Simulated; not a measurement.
BeI₂ in the CdI2-type structure, relaxed with r2SCAN+rVV10: 9 runs in a PAW code, each a construction of maximally localised Wannier functions. Space group P-3m1 (No. 164), trigonal; conventional cell a = 3.833 Å, c = 6.658 Å, 28.24 Å³ an atom. Around Be lie 6 I at 2.68 Å; around I lie 3 Be at 2.68 Å. Computed, not measured; no magnetism was allowed, and whether the structure is a known phase isn't checked.

```
Be I
1.0
     3.83307    0.00000    0.00000
    -1.91654    3.31954    0.00000
     0.00000    0.00000    6.65761
Be I
1 2
Direct
  0.00000 0.00000 0.00000
  0.33333 0.66667 0.22758
  0.66667 0.33333 0.77242
```

Windows count from the top of the filled bands; a dash means that no such window was set (without an outer window there is no disentanglement). Rows marked drawn have settings drawn at random (some not listed).

| functional | SCF mesh | trial orbitals | functions | mesh | window (eV) | frozen (eV) | settings | Ω total (Å²) | Ω invariant (Å²) | largest spread (Å²) | least projectability | interpolation miss of the model's filled bands (eV, to the nearest computed level) |
| --- | --- | --- | --- | --- | --- | --- | --- | --- | --- | --- | --- | --- |
| PBE | 6×6×4 | I s, I p | 8 | 6×6×4 | – | – | chosen | 13.68 | 11.88 | 1.72 | 0.87 | 0.034 |
| PBE | 6×6×4 | I s, I p | 8 | 6×6×2 | – | – | chosen | 13.30 | 11.47 | 1.68 | 0.87 | 0.088 |
| PBE | 6×6×4 | I s, I p | 8 | 12×12×4 | – | – | chosen | 14.20 | 12.47 | 1.80 | 0.87 | 0.006 |
| PBE | 6×6×4 | I p | 6 | 6×6×4 | – | – | chosen | 14.67 | 14.40 | 2.44 | 0.79 | 0.034 |
| r2SCAN | 6×6×4 | I s, I p | 8 | 6×6×4 | – | – | chosen | 13.32 | 11.51 | 1.67 | 0.88 | 0.029 |
| HSE06 | 6×6×4 | I s, I p | 8 | 6×6×4 | – | – | chosen | 13.28 | 11.48 | 1.67 | 0.88 | – |
| HSE06 | 6×6×4 | I p | 6 | 6×6×4 | – | – | chosen | 14.30 | 14.06 | 2.38 | 0.79 | – |
| PBE | 6×6×4 | I p, I d | 16 | 6×6×4 | – | – | drawn | 17.35 | 16.81 | 2.28 | 0.79 | 0.034 |
| PBE | 6×6×4 | I s, I p (plain search) | 8 | 6×6×4 | – | – | drawn | 14.50 | 11.88 | 2.42 | 0.87 | 0.034 |

For I s, I p with PBE the spread goes 13.30 Å² (6×6×2), 13.68 Å² (6×6×4), 14.20 Å² (12×12×4): finite differences on a coarse mesh understate it.

No spin-orbit coupling is included; it can move band edges with weight on the heavy atoms by tenths of an eV.

Cost: 9 timed runs behind this (inputs of 3 atoms) needed 4.7 s to 7.3 min of wall time each (median 7.1 s), on 4 threads of Arm Neoverse N1. Launch command: `dft run input.yaml --threads 4 --pin off --max-ram 3686MiB --backend cpu --events-out ev --progress --plain --runs-dir out`. The hosts were shared, so the times are rough. The program was a development build.
